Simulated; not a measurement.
The calculation used an electronic-structure code, DFT PBE, scalar-relativistic, plane waves, PAW. Settings: cutoff 420 eV, Γ-centred meshes spaced at most about 0.3 Å⁻¹, and about 0.25 Å⁻¹ or finer for metals (2π included), Gaussian smearing. No spin polarisation.

All energies are static (0 K, no zero-point motion).

Two relaxed structures of AlAs₅:

A.

```xyz
6
Lattice="3.8610 0.0000 0.0000 -1.9305 3.3437 0.0000 0.0000 0.0000 11.1893" Properties=species:S:1:pos:R:3 pbc="T T T"
Al    0.0000    0.0000   11.0815
As    0.0000    2.2292    0.7526
As    0.0000    0.0000    8.4697
As    0.0000    2.2292    7.2093
As    1.9305    1.1146    3.2116
As    0.0000    0.0000    4.5104
```

B.

```xyz
6
Lattice="3.9904 0.0000 0.0000 -1.9952 3.4558 0.0000 0.0000 0.0000 10.1073" Properties=species:S:1:pos:R:3 pbc="T T T"
Al    0.0000    0.0000    5.0537
As    0.0000    2.3038    6.3121
As    1.9952    1.1519    3.7952
As    0.0000    2.3038    8.6980
As    1.9952    1.1519    1.4093
As    0.0000    0.0000    0.0000
```

Question: Which form is favoured at zero pressure, and by what margin per atom?

Answer: A is lower, by 132 meV/atom. A has space group P3m1 (No. 156), 24.1 Å³/atom and no gap on its mesh; B has space group P-3m1 (No. 164), 23.2 Å³/atom and no gap. Counting As atoms around Al (those within 1.25 times the shortest such distance or 1.15 times the sum of covalent radii; a plus sign parts nearer from farther groups), A has Al 3+1 and B has Al 6. A holds As–As nets (shortest 2.56 Å); B holds As–As pairs (shortest 2.39 Å). Both come from invented guesses. The lowest form computed isn't among them: it has space group P-3m1 (No. 164), 24.0 Å³/atom and lies 56 meV/atom below the best shown.

No dispersion correction is applied, so the spacing and binding between layers, chains or molecules are poorly described (P3m1), and this can change margins and order among such cells. Cells relaxed within their symmetry can be saddle points. Some structure types and database cells were kept out of the candidates from the start, so a known form may be missing.

A lies 132 meV/atom below B, probably because its bonding suits both elements better. Its coordinates show a buckled Al–As layer and two puckered arsenic sheets like those of grey arsenic. Each arsenic in the sheets has three As neighbours, as expected for a group 15 element that keeps a lone pair. One sheet also leans on aluminium through a longer, weaker contact, completing a distorted tetrahedron in which arsenic probably acts as the donor.

B instead places aluminium in an octahedron and one arsenic amid six others at stretched distances. Ordinary two-centre bonds and lone pairs can't account for that arrangement, which suggests delocalised, electron-rich multicentre bonding; the short As–As pairs evidently don't make up for it. B is the denser form, so compression should reduce A's advantage.

The absence of a gap in A is plausible, given that grey arsenic is a semimetal, but PBE may also have closed a small one. A's resemblance to slices of AlAs and arsenic hints at a tendency to separate into those phases, whose energies aren't compared here.
